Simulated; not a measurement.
MgCl₂, 3R-MoS2 type, relaxed with r2SCAN+rVV10, was run in a plane-wave code under altered settings. All numbers are computed, without spin polarisation but where a row says otherwise.

```xyz
3
Lattice="1.7555 1.0135 6.2021 -1.7555 1.0135 6.2021 0.0000 -2.0271 6.2021" Properties=species:S:1:pos:R:3 pbc="T T T"
Mg    0.0000    0.0000    0.0001
Cl    0.0000    0.0000    7.7337
Cl    0.0000    0.0000    4.6704
```

The base run's other keys:
```yaml
kpoints:
  mp_grid: { grid: [4, 4, 4] }
hamiltonian:
  xc: hse06
scf:
  occupations: { method: fixed }
  n_extra_bands: 4
```

It takes 14 iterations with 1275 plane waves at 420 eV and 13 k points, and leaves a mean stress of +0.86 GPa. The gap over this mesh is 5.951 eV.

Outcomes, with energy and stress as changes against the base:

| setting | outcome | ΔF (meV/atom) | Δ mean stress (GPa) | gap on the mesh (eV) | iterations |
| --- | --- | --- | --- | --- | --- |
| PBE hybrid, exx coeff 1.0, omega 0.2078 1/Å | converged | – | -3.1 | 10.153 | 22 |
| PBE hybrid, exx coeff -0.2, omega 0.5 1/Å | refused | – | – | – | – |

A dash marks a value that wasn't obtained or can't be compared. Stress is positive in compression.

- PBE hybrid, exx coeff 1.0, omega 0.2078 1/Å. That is 100 % exact exchange, screened with ω = 0.2078 1/Å, against HSE06's 25 % screened at 0.208 1/Å. The mean stress moves by -3.1 GPa and the gap on the mesh by +4.202 eV (to 10.153). Totals of different functionals aren't comparable.
- PBE hybrid, exx coeff -0.2, omega 0.5 1/Å. It is rejected at once. Error: invalid value for `hamiltonian.xc.exx.coeff`: must be finite and in (0, 1]; got -0.2

The stress of a hybrid is loosely converged in these runs.

The meshes of the hybrids are coarse, so their gaps aren't converged to the digits shown.
